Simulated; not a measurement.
An input:

```yaml
crystal:
  lattice:
    - [2.59194801, 0.0, 0.0]
    - [0.0, 2.59194801, 0.0]
    - [0.0, 0.0, 2.59194801]
  atoms:
    - { symbol: Mo, position: [0.0, 0.0, 0.0] }
hamiltonian:
  xc: r2scan
  pseudopotentials:
    kind: paw
    paw:
      Mo: "pseudopotentials/Mo.paw"
basis:
  ecutwfc: 500
  fft_grid_basis: typed
kpoints:
  mp_grid: { grid: [6, 6, 6], shift: [0, 0, 0] }
magnetization:
  spin_polarized: false
scf:
  occupations: { method: fermi_dirac, width: 0.1 }
output:
  write_density: true
  write_potential: true
  elf: true
  volumetric_format: npy
```

Output

```
Engine: dft, aarch64-unknown-linux-gnu
Pseudopotentials: kind: paw
Pseudopotential: Mo, paw, valence charge 14, recommended cutoff 500 eV (meta_gga) 
Functional definition: r2SCAN
  parameter k0 = 0.174
  parameter k1 = 0.065
  parameter a1 = 4.9479
  exchange = r2scan_x(k0 = k0, k1 = k1, a1 = a1)
  correlation = r2scan_c
Crystal: 1 atoms, lattice volume = 17.413 Å³
Basis set: ecut = 500 eV, 461 PW (Γ), exchange–correlation on 80×80×80 points (64 copies of the dense FFT grid, shifted against one another)
Bands: 11, of which v1, the nominal top of the filled ones, is band 7 counted from 1 (6 counted from 0)
Symmetry: 48 space group operations
Space group: Pm-3m (ITA 221), of the structure as read, at distance tolerance 2.6e-5 Å
k-points: 20 of 216
Non-local potential: Mo, projectors of the file, l = 0: 3, l = 1: 2, l = 2: 2, l = 3: 1
PAW form: soft (Blöchl's): semilocal exchange-correlation on the pseudo side does not see the compensation charge
PAW frozen core: Mo, regenerated for the run's functional (the file was generated under x = pbe(κ = 0.804, μ = 0.2195149727645171), c = pbe(β = 0.06672455060314922))
PAW one-centre angular grid: Mo, 590 points (default); XC on 160 Gauss nodes
Initial density: superposition of atomic densities (neutral atoms: chi_scale 0, normalization atom), corrected by the library's trained network
Initial wavefunctions: pseudopotential atomic-orbital guess
Functional: x = r2scan, c = r2scan; τ floored in thin density (d = 2e-4 eV/Å³)
SCF iter   1: F=—  HF=-4966.469258 eV  |F-HF|=—  |Δ(HF+E_count)|=         —  Δρ=9.65e-3  dr2=7.71e-3  dr2_τ=1.44e-2  ethr=1.77e-3  ⟨swp⟩=5.1  Hψ=1338  notcnv=0
SCF iter   2: F=—  HF=-4966.473831 eV  |F-HF|=—  |Δ(HF+E_count)|=   4.57e-3  Δρ=5.26e-3  dr2=1.87e-3  dr2_τ=1.25e-4  ethr=5.50e-5  ⟨swp⟩=2.2  Hψ=493  notcnv=0
SCF iter   3: F=—  HF=-4966.474498 eV  |F-HF|=—  |Δ(HF+E_count)|=   6.67e-4  Δρ=7.63e-4  dr2=7.54e-5  dr2_τ=1.15e-5  ethr=1.33e-5  ⟨swp⟩=2.5  Hψ=325  notcnv=0
SCF iter   4: F=—  HF=-4966.474514 eV  |F-HF|=—  |Δ(HF+E_count)|=   1.60e-5  Δρ=1.27e-4  dr2=1.38e-6  dr2_τ=4.23e-7  ethr=5.38e-7  ⟨swp⟩=2.3  Hψ=341  notcnv=0
iter 5 did not close the SCF: its close was put off for the readings that it lacked (scf_convergence_deferred on its scf_iter line)
SCF iter   5: F=-4966.474517 eV  HF=-4966.474517 eV  |F-HF|=1.01e-7  |Δ(HF+E_count)|=   2.47e-6  Δρ=3.35e-5  dr2=9.45e-8  dr2_τ=1.85e-8  ethr=9.83e-9  ⟨swp⟩=2.6  Hψ=354  notcnv=0
SCF iter   6: F=-4966.474517 eV  HF=-4966.474517 eV  |F-HF|=4.17e-10  |Δ(HF+E_count)|=   1.45e-7  Δρ=2.14e-6  dr2=4.98e-10  dr2_τ=2.26e-10  ethr=6.75e-10  ⟨swp⟩=1.0  Hψ=652  notcnv=0
SCF 1 converged in 6 iterations: F = -4966.474517 eV  dr2 = 4.98e-10
SCF converged after 6 iterations
Free energy (F): -4966.474517 eV
Harris-Foulkes:  -4966.474517 eV  (|F-HF|=4.17e-10)
Internal energy: -4966.428188 eV  (E = F + TS)
E sigma→0 (E₀):  -4966.451352 eV
Entropy (-TS):   -0.046329 eV (-46.329 meV/atom)
Fermi energy:    18.370855 eV
--- Per-component energies (eV) ---
  E_band       = -100.201016
  E_kinetic    = 440.677874
  E_local      = -920.780989  (includes V_loc(G=0)·N_el)
  E_nonlocal   = 144.917988
  E_hartree    = 309.503633
  E_xc         = -177.698512
  E_vxc        = -255.301352  (∫ρ·V_xc dr)
  E_paw        = -3218.083179  (= ΣΔE_a)
  E_vpaw       = -145.812022  (= ΣTr[D̂ρ^β])
  E_aug_tail   = 0.000005  (compensation charges beyond the density's cutoff)
  E_vtau       = 17.089588  (kinetic-family band-sum trace: ∫τ·v_τ [+ j·A + Jᵃ·Aᵃ] dr)
  E_ewald      = -1544.743803
  E_core_change = -0.221204  (= ΣΔE_core)
  E_smearing   = -0.046329  (= −TS)
  E_closure    = -0.000000  (closes the sum)
  Σ components = -4966.474517   (vs F -4966.474517, Δ=0.00e0)
--- Band table (eV; the first three rows and the last of 20) ---
  k-point 0: bands = ["-44.6006", "-17.0538", "-17.0538", "-17.0538", "11.6076", "13.9373", "13.9373", "22.6035", "22.6035", "22.6035", "34.8929"]
  k-point 1: bands = ["-44.5454", "-17.4856", "-17.0173", "-17.0173", "12.3977", "14.1545", "14.9698", "21.5557", "21.5557", "22.6848", "31.6596"]
  k-point 2: bands = ["-44.4333", "-18.2961", "-16.9435", "-16.9435", "13.8809", "14.6268", "17.4363", "19.9242", "19.9242", "22.8515", "28.4254"]
  k-point 19: bands = ["-43.9518", "-18.2297", "-18.2297", "-18.2297", "14.5807", "14.5807", "14.5807", "24.9929", "24.9929", "26.5530", "32.0047"]
```

Launched by

```sh
dft run input.yaml --threads 4 --pin off --max-ram 8192MiB --backend cpu --events-out ev --progress --plain --runs-dir out
```

On 4 threads of Arm Neoverse V1 (shared host) this took about 0.48 s of wall time and 1.2 s of CPU time, with 0.28 GiB at the peak.
